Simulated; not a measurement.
# What a trial cell of TaTe relaxes into

Level of theory: DFT PBE, scalar-relativistic, plane waves, PAW. Cutoff 420 eV, Γ-centred k mesh, Gaussian smearing, no spin polarisation in the final step.

The start puts TaTe on the rock salt structure type (Fm-3m, No. 225), with Ta in place of Na, Te in place of Cl, at a guessed volume.

```
Ta Te
1.0
     0.00000    2.93070    2.93070
     2.93070    0.00000    2.93070
     2.93070    2.93070    0.00000
Ta Te
1 1
Direct
  0.00000 0.00000 0.00000
  0.50000 0.50000 0.50000
```

Steps on the 6×6×6 mesh (2 atoms). 5 of 5 steps are shown, and the free energy counts from the last. Trial steps that were taken back and renewals of the plane-wave basis can be among the rows.

```tsv
step	ΔF (meV/atom)	V (Å³/atom)	P (GPa)
1	58.1	25.17	-7.88
2	29.2	21.67	7.54
3	0.5	23.25	-1.10
4	-0.4	23.04	-0.12
5	0.0	23.04	-0.13
```

A final relaxation ran on a 16×16×16 mesh. The relaxed crystal, Fm-3m (No. 225):

```
Ta Te
1.0
     0.00000    2.84980    2.84980
     2.84980    0.00000    2.84980
     2.84980    2.84980    0.00000
Ta Te
1 1
Direct
  0.00000 0.00000 0.00000
  0.50000 0.50000 0.50000
```

```json
{
  "Volume per atom": "23.14 Å³",
  "Density": "11.07 g/cm³",
  "Energy over the elements": "0.80 eV/atom",
  "Gap on the 16×16×16 mesh": "0 eV (a metal)"
}
```

Formation energies are uncorrected and refer to the elements' standard structures at the same level.

The final run used a 16×16×16 mesh on its 2-atom cell and 0.10 eV smearing. For metals, differences of a few meV/atom aren't resolved. Spin–orbit coupling is left out.

A structure relaxed within its symmetry needn't be a true minimum.

Cost: 3 runs of about 0.31 core-minutes in all, on Intel Xeon 6975P-C (Granite Rapids) (shared hosts).